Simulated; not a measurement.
TaTe: single point with HF

Crystal: TaTe.

```
Ta Te
1.0
     3.61695    0.00000    0.00000
     0.00000    3.61695    0.00000
     0.00000    0.00000    3.61695
Ta Te
1 1
Direct
  0.00000 0.00000 0.00000
  0.50000 0.50000 0.50000
```

The cell was built by a generator and needn't be a form met in nature.

```yaml
Program: an electronic-structure code
Task: single point
Functional: HF
Potentials_or_basis: built-in PAW
Cutoff: "420 eV (not typed: the program's choice for these potentials)"
k_mesh: 4 × 4 × 4
Occupations: fermi-dirac, width 0.05 eV
Spin: no spin polarisation
```

The pressure is -11.5 GPa and the band gap on the k mesh is none (metal or under the smearing width).

Levels at points of the mesh, in eV from the Fermi level:
```tsv
k point	band 11	band 12	band 13	band 14	band 15	band 16	band 17	band 18
(0.00, 0.00, 0.00)	-6.80	-6.80	-4.88	-4.88	-4.88	3.76	4.83	4.83
(0.00, 0.00, -0.50)	-13.59	-6.01	-5.84	-5.84	3.43	5.33	6.84	7.74
(0.00, -0.50, -0.50)	-10.13	-10.13	-7.23	-2.28	2.61	2.61	4.16	4.54
(-0.50, -0.50, -0.50)	-10.36	-10.36	-10.36	2.47	2.47	2.47	4.08	4.08
```

Run time: 16 s on 1 × NVIDIA H100 80GB HBM3 with 2 threads of AMD EPYC 7R13 Processor (Zen 3), on a shared host, peak memory 1.8 GiB.

Caveat: the k mesh is coarse (spacing up to 0.43 Å⁻¹), so the values aren't converged, least of all with exact exchange; the PAW data sets come from PBE, with cores solved anew for the run's functional, which leaves a small shift of forces and pressure; the thresholds are loose for stress. Spin-orbit coupling is left out, which matters for the levels of Ta, Te.
